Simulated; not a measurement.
The calculation used DFT PBE, scalar-relativistic, plane waves, PAW. All cells share a 420 eV cutoff and Γ-centred k meshes spaced at most about 0.3 Å⁻¹ (about 0.25 or finer for metals, 2π included). No spin polarisation.

These are static total energies at zero pressure.

Two relaxed structures of Cd4TeO3:

A.

```
CELL_PARAMETERS angstrom
5.48316 0.00000 0.00000
0.00000 5.48316 0.00000
0.00000 0.00000 5.48316
ATOMIC_POSITIONS crystal
Cd 0.71457 0.71457 0.28543
Cd 0.28543 0.71457 0.71457
Cd 0.28543 0.28543 0.28543
Cd 0.71457 0.28543 0.71457
Te 0.00000 0.00000 0.00000
O 0.50000 0.00000 0.50000
O 0.00000 0.50000 0.50000
O 0.50000 0.50000 0.00000
```

B.

```
CELL_PARAMETERS angstrom
3.82761 0.00000 0.00000
-1.91380 3.31480 0.00000
0.00000 0.00000 12.93254
ATOMIC_POSITIONS crystal
Cd 0.33333 0.66667 0.46021
Cd 0.33333 0.66667 0.88321
Cd 0.00000 0.00000 0.66925
Cd 0.00000 0.00000 0.25160
Te 0.00000 0.00000 0.01783
O 0.33333 0.66667 0.28522
O 0.33333 0.66667 0.71601
O 0.00000 0.00000 0.49668
```

Question: Which is lower in energy, and by how much?

Answer: B is lower, by 27 meV/atom. A has space group P-43m (No. 215), 20.6 Å³/atom and no gap on its mesh; B has space group P3m1 (No. 156), 20.5 Å³/atom and no gap. Counting O or Te atoms around Cd (for each partner element, those within 1.25 times its shortest distance or 1.15 times the sum of covalent radii, where it is the nearest in units of that sum or under 1.3; a plus sign parts groups by distance over the sum of covalent radii), A has Cd 1+3 and B has Cd 4. In A, around Cd lie 3 O at 2.28 Å and 1 Te at 2.71 Å; around Te lie 4 Cd at 2.71 Å; O has 4 Cd at 2.28 Å. In B, around Cd on its first site lie 4 O at 2.26 Å; around Te lie 3 Cd at 2.81 Å and 1 Cd at 3.02 Å; O on its first site has 4 Cd at 2.25–2.26 Å; 5 more sites not described. Both come from invented guesses. The lowest form computed isn't among them: it has space group I-42m (No. 121), 20.2 Å³/atom and lies 25 meV/atom below the best shown.

The k mesh leaves some 4 meV/atom of noise in the energy of each metallic cell. Spin–orbit coupling, which can matter for Te, is left out. The zero gap of P-43m, P3m1 may come from the functional, which often closes small gaps. Cells relaxed within their symmetry can be saddle points. Some types were kept out of the candidates beforehand, so the set may lack a known form.
